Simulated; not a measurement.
Elements on the sites of an ideal hcp lattice, at a guessed lattice constant:

```yaml
crystal:
  lattice:
    - [2.90302, -5.02817, 0.00000]
    - [2.90302, 5.02817, 0.00000]
    - [0.00000, 0.00000, 9.28966]
  atoms:
    - { symbol: Al, position: [0.33333, 0.16667, 0.12500] }
    - { symbol: Al, position: [0.33333, 0.16667, 0.62500] }
    - { symbol: Al, position: [0.83333, 0.16667, 0.12500] }
    - { symbol: Al, position: [0.83333, 0.16667, 0.62500] }
    - { symbol: Al, position: [0.33333, 0.66667, 0.12500] }
    - { symbol: Al, position: [0.33333, 0.66667, 0.62500] }
    - { symbol: Al, position: [0.83333, 0.66667, 0.12500] }
    - { symbol: Al, position: [0.83333, 0.66667, 0.62500] }
    - { symbol: Al, position: [0.66667, 0.33333, 0.37500] }
    - { symbol: Al, position: [0.16667, 0.33333, 0.37500] }
    - { symbol: Al, position: [0.16667, 0.33333, 0.87500] }
    - { symbol: Al, position: [0.66667, 0.83333, 0.37500] }
    - { symbol: Ta, position: [0.66667, 0.33333, 0.87500] }
    - { symbol: Ta, position: [0.66667, 0.83333, 0.87500] }
    - { symbol: Ta, position: [0.16667, 0.83333, 0.37500] }
    - { symbol: Ta, position: [0.16667, 0.83333, 0.87500] }
```

Cell and atoms were relaxed without symmetry on coarser meshes and computed once more. All numbers below come from DFT PBE, scalar-relativistic, plane waves, PAW.

Plane waves to 420 eV, a k mesh through Γ of 7×7×4 on the computed 16-atom cell and Gaussian smearing (0.10 eV); no spin polarisation.

The relaxation ran on 3×3×2 (shifted) and then 4×4×2 k points with a smearing of 0.1 eV, from sites shaken by 0.02 Å.

What does the relaxation give?

A volume of 16.64 Å³/atom and no gap on the mesh. It lies 0.15 eV/atom below the elements' standard states (static lattices, no corrections for gases). The atoms leave their sites by 0.04 Å (root mean square) and 0.09 Å at most, and the cell stretches by up to 2.2 % at fixed volume.

```xyz
16
Lattice="2.8399 -4.9433 0.0000 2.8611 4.9555 0.0000 0.0000 0.0000 9.4365" Properties=species:S:1:pos:R:3 pbc="T T T"
Al    1.4155   -0.8058    1.1690
Al    1.4155   -0.8058    5.9178
Al    2.8614   -3.2926    1.0917
Al    2.8613   -3.2926    5.9950
Al    2.8459    1.6716    1.1689
Al    2.8459    1.6716    5.9178
Al    4.2790   -0.8074    1.1420
Al    4.2790   -0.8074    5.9448
Al    2.8517   -1.6565    3.5434
Al    1.4032    0.8529    3.5434
Al    1.4421    0.8305    8.2616
Al    4.3007    0.8532    3.5434
Ta    2.8307   -1.6422    8.2616
Ta    4.2778    0.8642    8.2616
Ta    2.8690    3.3103    3.5434
Ta    2.8750    3.3069    8.2616
```

The final mesh leaves forces up to 0.15 eV/Å and stresses up to 0.2 GPa: the relaxation ran on a coarser mesh, so the cell's shape, its bonds and its energy belong partly to that mesh.

Spin-orbit coupling is left out, which matters for the bands of heavy elements.

Cost: 2 runs of about 3.5 core-minutes in all (earlier runs that led there not counted), on Arm Neoverse V1 (shared hosts).